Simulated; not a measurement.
Level of theory: DFT PBE, scalar-relativistic, plane waves, PAW, and for the lanthanide a 4f-in-core norm-conserving potential. Settings: cutoff 690 eV, Γ-centred meshes spaced at most about 0.3 Å⁻¹, and about 0.25 Å⁻¹ or finer for metals (2π included), Gaussian smearing. No spin polarisation.

Each guess is relaxed in cell and atoms at zero pressure, on a coarse mesh first where it starts far from rest and then on a converged one. The steps can't lower the symmetry of the start, but it can rise. Energies are static (0 K, no zero-point motion).

Two unrelaxed guesses for HoAs3Pd:

A.

```cif
data_structure
_symmetry_space_group_name_H-M 'Pm-3m'
_symmetry_Int_Tables_number 221
_cell_length_a 5.1574
_cell_length_b 5.1574
_cell_length_c 5.1574
_cell_angle_alpha 90.000
_cell_angle_beta 90.000
_cell_angle_gamma 90.000
_cell_volume 137.18
loop_
_atom_site_label
_atom_site_type_symbol
_atom_site_symmetry_multiplicity
_atom_site_Wyckoff_symbol
_atom_site_fract_x
_atom_site_fract_y
_atom_site_fract_z
_atom_site_occupancy
Ho1 Ho 1 a 0.00000 0.00000 0.00000 1
As1 As 3 c 0.00000 0.50000 0.50000 1
Pd1 Pd 1 b 0.50000 0.50000 0.50000 1
```

B.

```cif
data_structure
_symmetry_space_group_name_H-M 'Pm-3m'
_symmetry_Int_Tables_number 221
_cell_length_a 4.5973
_cell_length_b 4.5973
_cell_length_c 4.5973
_cell_angle_alpha 90.000
_cell_angle_beta 90.000
_cell_angle_gamma 90.000
_cell_volume 97.17
loop_
_atom_site_label
_atom_site_type_symbol
_atom_site_symmetry_multiplicity
_atom_site_Wyckoff_symbol
_atom_site_fract_x
_atom_site_fract_y
_atom_site_fract_z
_atom_site_occupancy
Ho1 Ho 1 a 0.00000 0.00000 0.00000 1
As1 As 3 d 0.50000 0.00000 0.00000 1
Pd1 Pd 1 b 0.50000 0.50000 0.50000 1
```

Task: Do they relax into the same structure? If not, which is lower?

Result: No. A ends lower, by 0.74 eV/atom. A: Pm-3m at 27.4 Å³/atom → Pm-3m (antiperovskite type) at 23.2 Å³/atom; B: Pm-3m at 19.4 Å³/atom → Pm-3m (antiperovskite type) at 30.0 Å³/atom. Counting As atoms around Ho and Pd (those within 1.25 times the shortest such distance or 1.15 times the sum of covalent radii, 1.27 where that leaves under three; the shortest distance is added where it exceeds 1.18 times the sum of covalent radii), the end of A has Ho 12, Pd 6 and the end of B has Ho 6, Pd 12 from 3.8 Å. End of A. Conventional cell: a = 4.875 Å. Ho is surrounded by 12 As at 3.45 Å; As is surrounded by 2 Pd at 2.44 Å, 4 Ho at 3.45 Å and 8 As at 3.45 Å; around Pd lie 6 As at 2.44 Å. End of B. Conventional cell: a = 5.316 Å. Around Ho lie 6 As at 2.66 Å; around As lie 2 Ho at 2.66 Å, 4 Pd at 3.76 Å and 8 As at 3.76 Å; Pd is surrounded by 12 As at 3.76 Å (long against the sum of covalent radii).

Ends held by symmetry can be saddle points.

The lanthanide is trivalent by construction, without f bands, f moments or other valences.
